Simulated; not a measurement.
## Co3Sn2Se2, relaxation

The command:

```bash
dft run input.yaml --threads 1 --pin off --max-ram 2560MiB --backend cpu --events-out ev --progress --plain --runs-dir out
```

input.yaml:

```yaml
crystal:
  lattice:
    - [2.760026, 4.7805, 0.0]
    - [-2.760026, 4.7805, 0.0]
    - [0.0, -3.186997, 4.50865]
  atoms:
    - { symbol: Co, position: [0.0, 0.0, 0.5] }
    - { symbol: Co, position: [0.5, 0.0, 0.5] }
    - { symbol: Co, position: [0.0, 0.5, 0.5] }
    - { symbol: Se, position: [0.283, 0.283, 0.849] }
    - { symbol: Se, position: [0.717, 0.717, 0.151] }
    - { symbol: Sn, position: [0.5, 0.5, 0.5] }
    - { symbol: Sn, position: [0.0, 0.0, 0.0] }
  symmetry: { tolerance: 0.0003 }
kpoints:
  mp_grid: { grid: [6, 6, 6], shift: [0, 0, 0] }
magnetization:
  spin_polarized: false
scf:
  occupations: { method: fermi_dirac }
hamiltonian:
  pseudopotentials: { kind: nc, accuracy: standard }
  xc: r2scan
basis:
  ecutwfc: 500
output:
  forces: true
  stress: true
  eigenvalues: true
relax:
  max_steps: 40
  cell: {}
```

Origin of the cell: a known structure type with other elements, at an estimated volume, so it need not be a known compound.

The smearing width isn't typed, so it takes its default of 0.1 eV.

Output (shortened):

```
SCF iter   1: F=—  HF=-23317.138100 eV  Δρ=5.63e-1  dr2=1.08e2  dr2_τ=2.23e3  defer=13
SCF iter   2: F=—  HF=-23280.542122 eV  Δρ=2.93e-1  dr2=5.23e1  dr2_τ=1.09e2  defer=55
SCF iter   3: F=—  HF=-23268.511957 eV  Δρ=1.41e-1  dr2=9.28e0  dr2_τ=5.56e1  defer=82
SCF iter   4: F=—  HF=-23266.018906 eV  Δρ=2.06e-2  dr2=6.20e-1  dr2_τ=1.59e0  defer=61
[… 4 lines left out …]
SCF iter   9: F=—  HF=-23265.903583 eV  Δρ=1.26e-4  dr2=1.31e-5  dr2_τ=1.38e-5  defer=60
SCF iter  10: F=—  HF=-23265.904091 eV  Δρ=4.32e-5  dr2=1.41e-6  dr2_τ=1.88e-6  defer=60
SCF iter  11: F=—  HF=-23265.904091 eV  Δρ=1.19e-5  dr2=1.22e-7  dr2_τ=1.17e-7  defer=60
SCF iter  12: F=-23265.904091 eV  HF=-23265.904091 eV  Δρ=2.18e-6  dr2=5.18e-9  dr2_τ=6.53e-9
relax step   1: F+E_penalty+E_count = -23265.904091 eV  Δ(F+E_penalty+E_count) = +0.000e0 eV  max|allowed force component| = 2.341e0 eV/Å  Δτ_max = 0.0000 Å  P = -19.948 GPa  Ω = 118.977 Å³ […]
relax step   2: F+E_penalty+E_count = -23392.464966 eV  Δ(F+E_penalty+E_count) = -1.266e2 eV  max|allowed force component| = 2.910e-1 eV/Å  Δτ_max = 0.0048 Å  P = +356.190 GPa  Ω = 106.236 Å³ […]
relax step   3: F+E_penalty+E_count = -23272.853836 eV  Δ(F+E_penalty+E_count) = -6.950e0 eV  max|allowed force component| = 2.147e0 eV/Å  Δτ_max = 0.0049 Å  P = -2.991 GPa  Ω = 118.322 Å³  e […]
[… 19 lines left out …]
relax step  23: F+E_penalty+E_count = -23271.491451 eV  Δ(F+E_penalty+E_count) = -4.595e0 eV  max|allowed force component| = 3.914e-2 eV/Å  Δτ_max = 0.0144 Å  P = -1.548 GPa  Ω = 113.534 Å³ […]
relax step  24: F+E_penalty+E_count = -23272.201001 eV  Δ(F+E_penalty+E_count) = -7.095e-1 eV  max|allowed force component| = 2.573e-2 eV/Å  Δτ_max = 0.0016 Å  P = +0.376 GPa  Ω = 113.470 Å³ […]
Error: SIGTERM received: cancelled by the caller after 24 completed ionic steps
SCF 24 converged in 6 iterations: F = -23272.201001 eV  dr2 = 7.38e-8
Step cancelled. What follows is not a result of the run: it is the report of the last solve that finished, which converged after 6 SCF iterations.
Free energy (F): -23272.201001 eV
Harris-Foulkes:  -23272.201001 eV  (|F-HF|=2.67e-8)
Internal energy: -23272.057728 eV  (E = F + TS)
E sigma→0 (E₀):  -23272.129364 eV
Entropy (-TS):   -0.143273 eV (-20.468 meV/atom)
Fermi energy:    15.722121 eV
[… 17 lines left out …]
  atom   4  Se     0.000000     0.000000     0.025726
  atom   5  Se     0.000000    -0.000000    -0.025726
  atom   6  Sn    -0.000000    -0.000000     0.000000
  atom   7  Sn     0.000000     0.000000     0.000000
  max |Σ_I F_I| component: 3.24e-17 eV/Å
--- Stress (GPa, compression-positive) ---
    -1761.234635       0.000000       0.000000
        0.000000   -1761.234635       0.000001
        0.000000       0.000001   -1757.784472
  P = ⅓ Tr σ = -1760.0846 GPa (-17600.846 kbar)
End of that report.
```

The calculation hadn't finished when its time ran out.

Caveats: no spin polarisation, so a magnetic state may lie lower; settings drawn outside the advised range, so the result may not be the system's; the cutoff lies below the datasets' advice; the norm-conserving files were made for PBE, not for this functional.

The run took 14 min on 1 thread of Arm Neoverse V1 (shared host), peak memory 0.75 GiB, from the program's own first density.
